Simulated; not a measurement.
The calculation used DFT PBE, scalar-relativistic, plane waves, PAW. All cells share a 420 eV cutoff and Γ-centred k meshes spaced about 0.3 Å⁻¹ or finer (0.25 for metals, 2π included). No spin polarisation.

Relaxed structures of Nb2SnB2O, with energies over the first row. Coordination counts B, Nb or Sn atoms around O (for each partner element, those within 1.25 times its shortest distance or 1.15 times the sum of covalent radii, where it is the nearest in units of that sum or under 1.3).

```
#    form                     sites  V (Å³/atom)  coordination  ΔE (meV/atom)
1  I4/mmm  Nb 4e; Sn 2a; B 4d; O 2b         15.6           O 2              0
2    Cmmm  Nb 4i; Sn 2d; B 4f; O 2b         15.7           O 2              2
```

A further structure, relaxed alike:

```cif
data_structure
_symmetry_space_group_name_H-M 'P-3m1'
_symmetry_Int_Tables_number 164
_cell_length_a 3.3581
_cell_length_b 3.3581
_cell_length_c 9.4730
_cell_angle_alpha 90.000
_cell_angle_beta 90.000
_cell_angle_gamma 120.000
_cell_volume 92.51
loop_
_atom_site_label
_atom_site_type_symbol
_atom_site_symmetry_multiplicity
_atom_site_Wyckoff_symbol
_atom_site_fract_x
_atom_site_fract_y
_atom_site_fract_z
_atom_site_occupancy
Nb1 Nb 2 c 0.00000 0.00000 0.29678 1
Sn1 Sn 1 a 0.00000 0.00000 0.00000 1
B1 B 2 d 0.33333 0.66667 0.17359 1
O1 O 1 b 0.00000 0.00000 0.50000 1
```

Q: Place it among the others.

A: It is the highest, 163 meV/atom above row 1, with space group P-3m1 (No. 164) and 15.4 Å³/atom. Counting B, Nb or Sn atoms around O, this cell and row 1 both have O 2. Around Nb lie 1 O at 1.93 Å, 3 B at 2.26 Å and 1 Sn at 2.81 Å; Sn is surrounded by 6 B at 2.54 Å and 2 Nb at 2.81 Å; around B lie 3 Nb at 2.26 Å and 3 Sn at 2.54 Å; O is surrounded by 2 Nb at 1.93 Å.

The k mesh leaves some 4 meV/atom of noise in the energy of each metallic cell. A magnetic state wasn't ruled out in cells without spin, among them P-3m1. With atoms moved at random, row 1 (by 32 meV/atom) fell into a lower structure. Row 2 and the further cell had no clear such test and can be saddle points.

Wall time of the runs, where recorded: PBE cell relaxation (3 runs, 6 atoms), 70 s to 1.7 min each on one thread; PBE phonon run, 19 min on 3 threads. They ran on Arm Neoverse V1. Launch command of the longest: `dft run input.yaml --threads 3 --pin off --max-ram 7680MiB --backend cpu --events-out ev --progress --plain --runs-dir out`. Each time covers all that its run computed. The hosts were shared, and the program was a development build.
